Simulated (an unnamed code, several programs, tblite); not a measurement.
Energy against volume for an ordered 8-atom cell of Ga2BiP on the zincblende lattice (Pmn2_1), at fixed shape and fractional coordinates, computed by several methods (PBE and r2SCAN, where shown, with plane waves in the unnamed code); the cell shown is that of r2SCAN. With free coordinates or axes held, a curve is too stiff, and on another method's shape its minimum isn't the method's own volume. It is orthorhombic, Pmn2_1 (No. 31); a = 4.146 Å, b = 8.376 Å, c = 5.870 Å in the conventional setting, 25.48 Å³ an atom. P has 4 Ga at 2.36–2.45 Å; Ga has 3 P at 2.39–2.45 Å and 1 Bi at 2.74 Å; Bi has 4 Ga at 2.68–2.74 Å; Ga has 1 P at 2.36 Å and 3 Bi at 2.68–2.73 Å. The calculation is spin-unpolarised, and the structure need not be a phase that has been made. Energies count from each curve's lowest point; fits are third-order Birch-Murnaghan.

```yaml
crystal:
  lattice:
    - [4.14558, 0.00000, 0.00000]
    - [0.00000, 8.37613, 0.00000]
    - [0.00000, 0.00000, 5.86973]
  atoms:
    - { symbol: P, position: [0.00000, 0.39401, 0.99900] }
    - { symbol: Ga, position: [0.50000, 0.39802, 0.22013] }
    - { symbol: P, position: [0.50000, 0.60599, 0.49900] }
    - { symbol: Ga, position: [0.00000, 0.60198, 0.72013] }
    - { symbol: Bi, position: [0.00000, 0.86579, 0.99624] }
    - { symbol: Ga, position: [0.50000, 0.84414, 0.28463] }
    - { symbol: Bi, position: [0.50000, 0.13421, 0.49624] }
    - { symbol: Ga, position: [0.00000, 0.15586, 0.78463] }
```

GFN2-xTB (tblite), on the shape of the cell shown, as a cluster of 32 atoms at the zone centre:
```csv
V (Å³/atom),E (meV/atom)
22.420,441.07
23.949,267.76
25.477,141.80
27.006,34.65
28.535,0.00
```
The lowest point is an end point, so the minimum isn't bracketed.

r2SCAN, on the shape of its own relaxed cell:
```
V (Å³/atom)  E (meV/atom)
     23.949         19.14
     24.713          4.49
     25.477          0.00
     26.242          4.10
     27.006         15.48
```
V₀ = 25.47 Å³ an atom and B₀ = 60 GPa.

GFN1-xTB (tblite), on the shape of the cell shown, as a cluster of 32 atoms at the zone centre:
```
V (Å³/atom)  E (meV/atom)
     22.420        551.80
     23.949        309.23
     25.477        151.47
     27.006         53.94
     28.535          0.00
```
The lowest point is an end point, so the minimum isn't bracketed.

PBE, on the shape of its own relaxed cell:

| V (Å³/atom) | E (meV/atom) |
| --- | --- |
| 24.869 | 17.26 |
| 25.662 | 4.12 |
| 26.456 | 0.00 |
| 27.250 | 3.50 |
| 28.043 | 13.45 |

V₀ = 26.47 Å³ an atom and B₀ = 51 GPa.

light PBE (260 eV, its own mesh), on the shape of the cell shown:
```csv
V (Å³/atom),E (meV/atom)
23.439,147.25
24.458,82.10
25.477,57.60
26.497,33.27
27.516,0.00
28.535,38.65
```
The points scatter about a smooth fit, as a low cutoff and a light mesh can make them, so no fit is quoted.

Wall time of the runs, where recorded: PBE single point in the unnamed code (11 runs, 8 atoms), 1.5 to 19 s each on 2 threads; r2SCAN single point in the unnamed code (5 runs, 8 atoms), 32 to 37 s each on 2 threads. They ran on Arm Neoverse V2. The hosts were shared, and the unnamed code was a development build.
